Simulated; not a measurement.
Input

```yaml
crystal:
  lattice:
    - [4.3784464696, 0.0, 0.0]
    - [0.0, 4.3784464696, 0.0]
    - [0.0, 0.0, 4.3784464696]
  atoms:
    - { symbol: Fe, position: [1.0, 1.0, 1.0] }
    - { symbol: Fe, position: [0.5, 0.5, 0.5] }
    - { symbol: Fe, position: [0.25, 0.0, 0.5] }
    - { symbol: Fe, position: [0.75, 0.0, 0.5] }
    - { symbol: Fe, position: [0.5, 0.25, 1.0] }
    - { symbol: Fe, position: [0.5, 0.75, 0.0] }
    - { symbol: Fe, position: [1.0, 0.5, 0.25] }
    - { symbol: Fe, position: [1.0, 0.5, 0.75] }
hamiltonian:
  xc: pbe
  pseudopotentials:
    kind: paw
    paw:
      Fe: "pseudopotentials/Fe.paw"
basis:
  ecutwfc: 420
  fft_grid_basis: typed
kpoints:
  mp_grid: { grid: [8, 8, 8], shift: [0, 0, 0] }
magnetization:
  spin_polarized: false
scf:
  occupations: { method: fermi_dirac, width: 0.1 }
```

Output

```
Engine: dft, x86_64-unknown-linux-gnu
Pseudopotentials: kind: paw
Pseudopotential: Fe, paw, valence charge 16, recommended cutoff 420 eV (normal) 
Functional definition: PBE
  parameter kappa = 0.804
  parameter beta = 0.06672455060314922
  exchange = pbe_x(kappa = kappa, mu = beta*pi^2/3)
  correlation = pbe_c(beta = beta)
Crystal: 8 atoms, lattice volume = 83.938 Å³
Basis set: ecut = 420 eV, 1647 PW (Γ)
Bands: 77, of which v1, the nominal top of the filled ones, is band 64 counted from 1 (63 counted from 0)
Symmetry: 48 space group operations
Space group: Pm-3n (ITA 223), of the structure as read, at distance tolerance 4.4e-5 Å
k-points: 35 of 512
Non-local potential: Fe, projectors of the file, l = 0: 3, l = 1: 2, l = 2: 3, l = 3: 1
PAW form: soft (Blöchl's): semilocal exchange-correlation on the pseudo side does not see the compensation charge
PAW one-centre angular grid: Fe, 590 points (default); XC on 64 Gauss nodes
Initial density: superposition of atomic densities (neutral atoms: chi_scale 0, normalization atom), corrected by the library's trained network
Initial wavefunctions: pseudopotential atomic-orbital guess
Functional: x = pbe(κ = 0.804, μ = 0.2195149727645171), c = pbe(β = 0.06672455060314922)
SCF iter   1: F=—  HF=-35841.632273 eV  |F-HF|=—  |Δ(HF+E_count)|=         —  Δρ=9.61e-3  dr2=5.46e-2  ethr=1.77e-3  ⟨swp⟩=4.2  Hψ=7737  notcnv=0
SCF iter   2: F=—  HF=-35841.632526 eV  |F-HF|=—  |Δ(HF+E_count)|=   2.53e-4  Δρ=4.53e-3  dr2=1.16e-2  ethr=4.26e-5  ⟨swp⟩=2.0  Hψ=3750  notcnv=0
SCF iter   3: F=—  HF=-35841.632059 eV  |F-HF|=—  |Δ(HF+E_count)|=   4.67e-4  Δρ=7.58e-4  dr2=2.35e-4  ethr=9.09e-6  ⟨swp⟩=1.0  Hψ=2695  notcnv=0
SCF iter   4: F=—  HF=-35841.632033 eV  |F-HF|=—  |Δ(HF+E_count)|=   2.55e-5  Δρ=2.62e-4  dr2=3.16e-5  ethr=1.83e-7  ⟨swp⟩=2.1  Hψ=4196  notcnv=0
SCF iter   5: F=—  HF=-35841.632018 eV  |F-HF|=—  |Δ(HF+E_count)|=   1.50e-5  Δρ=9.95e-5  dr2=4.36e-6  ethr=2.47e-8  ⟨swp⟩=2.0  Hψ=3822  notcnv=0
SCF iter   6: F=—  HF=-35841.632018 eV  |F-HF|=—  |Δ(HF+E_count)|=   3.68e-7  Δρ=4.67e-5  dr2=7.70e-7  ethr=3.41e-9  ⟨swp⟩=2.3  Hψ=4833  notcnv=0
SCF iter   7: F=—  HF=-35841.632018 eV  |F-HF|=—  |Δ(HF+E_count)|=   2.45e-7  Δρ=1.61e-5  dr2=1.82e-7  ethr=6.02e-10  ⟨swp⟩=2.1  Hψ=3870  notcnv=0
SCF iter   8: F=-35841.632018 eV  HF=-35841.632018 eV  |F-HF|=4.77e-9  |Δ(HF+E_count)|=   1.14e-9  Δρ=3.49e-6  dr2=6.59e-9  ethr=7.81e-11  ⟨swp⟩=2.6  Hψ=5408  notcnv=0
SCF 1 converged in 8 iterations: F = -35841.632018 eV  dr2 = 6.59e-9
SCF converged after 8 iterations
Free energy (F): -35841.632018 eV
Harris-Foulkes:  -35841.632018 eV  (|F-HF|=4.77e-9)
Internal energy: -35841.040754 eV  (E = F + TS)
E sigma→0 (E₀):  -35841.336386 eV
Entropy (-TS):   -0.591264 eV (-73.908 meV/atom)
Fermi energy:    20.516907 eV
--- Per-component energies (eV) ---
  E_band       = -1489.024910
  E_kinetic    = 2836.132074
  E_local      = -15788.417266  (includes V_loc(G=0)·N_el)
  E_nonlocal   = 1715.167023
  E_hartree    = 6670.649849
  E_xc         = -953.117777
  E_vxc        = -1228.131198  (∫ρ·V_xc dr)
  E_paw        = -10911.958499  (= ΣΔE_a)
  E_vpaw       = -2365.092040  (= ΣTr[D̂ρ^β])
  E_aug_tail   = 0.006495  (compensation charges beyond the density's cutoff)
  E_ewald      = -19409.502655
  E_smearing   = -0.591264  (= −TS)
  E_closure    = -0.000000  (closes the sum)
  Σ components = -35841.632018   (vs F -35841.632018, Δ=0.00e0)
```

Time and hardware: the run behind this (8 atoms in its input) needed 9 s of wall time on 2 threads (processor not recorded). The program was a development build.
